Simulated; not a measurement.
Theory: DFT PBE, scalar-relativistic, plane waves, PAW. Settings: cutoff 420 eV, Γ-centred meshes spaced at most about 0.3 Å⁻¹, and about 0.25 Å⁻¹ or finer for metals (2π included), Gaussian smearing. No spin polarisation.

Each guess is relaxed in cell and atoms at zero pressure, on a coarse mesh first where it starts far from rest and then on a converged one. The steps can't lower the symmetry of the start, but it can rise. Energies are static (0 K, no zero-point motion).

Two unrelaxed guesses for Ge₅F:

Guess 1.

```
Ge F
1.0
    -2.97028    2.97028    3.16321
     2.97028   -2.97028    3.16321
     2.97028    2.97028   -3.16321
Ge F
5 1
Direct
  0.50000 0.50000 0.50000
  0.00000 0.00000 0.50000
  0.50000 0.00000 0.00000
  0.00000 0.50000 0.00000
  0.00000 0.00000 0.00000
  0.50000 0.50000 0.00000
```

Guess 2.

```
Ge F
1.0
     0.00000    3.75815    3.75815
     3.75815    0.00000    3.75815
     3.75815    3.75815    0.00000
Ge F
5 1
Cartesian
  5.6372 5.6372 5.6372
  4.6910 4.6910 2.8253
  4.6910 2.8253 4.6910
  2.8253 2.8253 2.8253
  2.8253 4.6910 4.6910
  0.0000 0.0000 0.0000
```

Question: Do they relax into the same structure? If not, which is lower?

Answer: No. Guess 1 ends lower, by 39 meV/atom. Guess 1: I4/mmm at 18.6 Å³/atom → I4/mmm at 20.4 Å³/atom; Guess 2: F-43m at 17.7 Å³/atom → F-43m at 19.0 Å³/atom. Counting Ge atoms around F (those within 1.25 times the shortest such distance or 1.15 times the sum of covalent radii; the shortest distance is added where it is long for a bond), the end of guess 1 has F 8 from 2.8 Å and the end of guess 2 has F 16 from 3.2 Å. End of guess 1. Conventional cell: a = 5.574 Å, c = 7.894 Å. Ge on a site of symmetry 2/m is surrounded by 6 Ge at 2.79 Å and 2 F at 2.79 Å; around Ge on a site of symmetry 4/mmm lie 8 Ge at 2.79 Å; around F lie 8 Ge at 2.79 Å (long contacts). End of guess 2. Conventional cell: a = 7.696 Å. Ge on a site of symmetry -43m has 12 Ge at 3.19 Å and 4 F at 3.33 Å; Ge on a site of symmetry 3m is surrounded by 6 Ge at 2.71–2.73 Å, 3 F at 3.19 Å and 3 Ge at 3.19 Å; around F lie 16 Ge at 3.19–3.33 Å (long contacts).

Ends held by symmetry can be saddle points. Neither end is the lowest form computed: that has space group P6/mmm (No. 191) and lies 156 meV/atom below the better end. Even the lowest of the cells shown lies +0.04 eV/atom against the elements. Some candidate types were left out of the draw beforehand, so a known form may be missing.
